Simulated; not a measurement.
input.yaml

```yaml
crystal:
  lattice:
    - [0.0, 3.4136764852, 3.4136764852]
    - [3.4136764852, 0.0, 3.4136764852]
    - [3.4136764852, 3.4136764852, 0.0]
  atoms:
    - { symbol: Pb, position: [0.125, 0.125, 0.125] }
    - { symbol: Pb, position: [0.875, 0.875, 0.875] }
hamiltonian:
  xc: lda
  pseudopotentials:
    kind: paw
    paw:
      Pb: "pseudopotentials/Pb.paw"
basis:
  ecutwfc: 420
  fft_grid_basis: typed
kpoints:
  mp_grid: { grid: [13, 13, 13], shift: [0, 0, 0] }
magnetization:
  spin_polarized: false
scf:
  occupations: { method: fermi_dirac, width: 0.1 }
```

and its output:

```
Warning: the record states the generating functional pbe (its physics header spells it `PBE`), which answers neither for hamiltonian.xc's functional nor for the lda family's — results may be inconsistent (PPs are generated against a specific XC)
Engine: dft, aarch64-unknown-linux-gnu
Pseudopotentials: kind: paw
Pseudopotential: Pb, paw, valence charge 14, recommended cutoff 420 eV (normal) 
Functional definition: SPW92
  exchange = slater_x
  correlation = pw_c
Crystal: 2 atoms, lattice volume = 79.560 Å³
Basis set: ecut = 420 eV, 1471 PW (Γ)
Bands: 18, of which v1, the nominal top of the filled ones, is band 14 counted from 1 (13 counted from 0)
Symmetry: 48 space group operations
Space group: Fd-3m (ITA 227), of the structure as read, at distance tolerance 4.3e-5 Å
k-points: 84 of 2197
Non-local potential: Pb, projectors of the file, l = 0: 2, l = 1: 2, l = 2: 2, l = 3: 2
PAW form: soft (Blöchl's): semilocal exchange-correlation on the pseudo side does not see the compensation charge
PAW frozen core: Pb, regenerated for the run's functional, and the local potential with it (the file was generated under x = pbe(κ = 0.804, μ = 0.2195149727645171), c = pbe(β = 0.06672455060314922))
PAW one-centre angular grid: Pb, 590 points (default); XC on 64 Gauss nodes
Initial density: superposition of atomic densities (neutral atoms: chi_scale 0, normalization atom), corrected by the library's trained network
Initial wavefunctions: pseudopotential atomic-orbital guess
Functional: x = slater, c = lda
SCF iter   1: F=—  HF=-23204.097048 eV  |F-HF|=—  |Δ(HF+E_count)|=         —  Δρ=4.12e-3  dr2=9.88e-3  ethr=1.77e-3  ⟨swp⟩=6.1  Hψ=8084  notcnv=0
SCF iter   2: F=—  HF=-23204.093093 eV  |F-HF|=—  |Δ(HF+E_count)|=   3.95e-3  Δρ=1.96e-3  dr2=2.56e-3  ethr=3.53e-5  ⟨swp⟩=2.2  Hψ=3216  notcnv=0
SCF iter   3: F=—  HF=-23204.092235 eV  |F-HF|=—  |Δ(HF+E_count)|=   8.58e-4  Δρ=2.90e-4  dr2=1.34e-4  ethr=9.14e-6  ⟨swp⟩=2.1  Hψ=2580  notcnv=0
SCF iter   4: F=—  HF=-23204.092280 eV  |F-HF|=—  |Δ(HF+E_count)|=   4.43e-5  Δρ=1.62e-4  dr2=4.68e-5  ethr=4.78e-7  ⟨swp⟩=2.1  Hψ=1845  notcnv=0
SCF iter   5: F=—  HF=-23204.092277 eV  |F-HF|=—  |Δ(HF+E_count)|=   2.09e-6  Δρ=3.68e-5  dr2=2.03e-6  ethr=1.67e-7  ⟨swp⟩=2.8  Hψ=2727  notcnv=0
SCF iter   6: F=-23204.092278 eV  HF=-23204.092278 eV  |F-HF|=2.86e-8  |Δ(HF+E_count)|=   2.56e-7  Δρ=1.05e-5  dr2=5.53e-8  ethr=3.57e-10  ⟨swp⟩=1.2  Hψ=4677  notcnv=0
SCF 1 converged in 6 iterations: F = -23204.092278 eV  dr2 = 5.53e-8
SCF converged after 6 iterations
Free energy (F): -23204.092278 eV
Harris-Foulkes:  -23204.092278 eV  (|F-HF|=2.86e-8)
Internal energy: -23204.073579 eV  (E = F + TS)
E sigma→0 (E₀):  -23204.082928 eV
Entropy (-TS):   -0.018699 eV (-9.350 meV/atom)
Fermi energy:    6.920761 eV
--- Per-component energies (eV) ---
  E_band       = -182.585618
  E_kinetic    = 582.562207
  E_local      = -2715.269000  (includes V_loc(G=0)·N_el)
  E_nonlocal   = 707.775035
  E_hartree    = 1094.598706
  E_xc         = -436.944830
  E_vxc        = -265.611377  (∫ρ·V_xc dr)
  E_paw        = -20209.814750  (= ΣΔE_a)
  E_vpaw       = -681.252922  (= ΣTr[D̂ρ^β])
  E_aug_tail   = 0.000098  (compensation charges beyond the density's cutoff)
  E_ewald      = -2226.825617
  E_core_change = -0.155427  (= ΣΔE_core)
  E_smearing   = -0.018699  (= −TS)
  E_closure    = 0.000000  (closes the sum)
  Σ components = -23204.092278   (vs F -23204.092278, Δ=0.00e0)
```

Launched by

```sh
dft run input.yaml --threads 2 --pin off --max-ram 5120MiB --backend cpu --events-out ev --progress --plain --runs-dir out
```

On 2 threads of Arm Neoverse V1 (shared host) this took about 3.9 s of wall time and 7.2 s of CPU time.
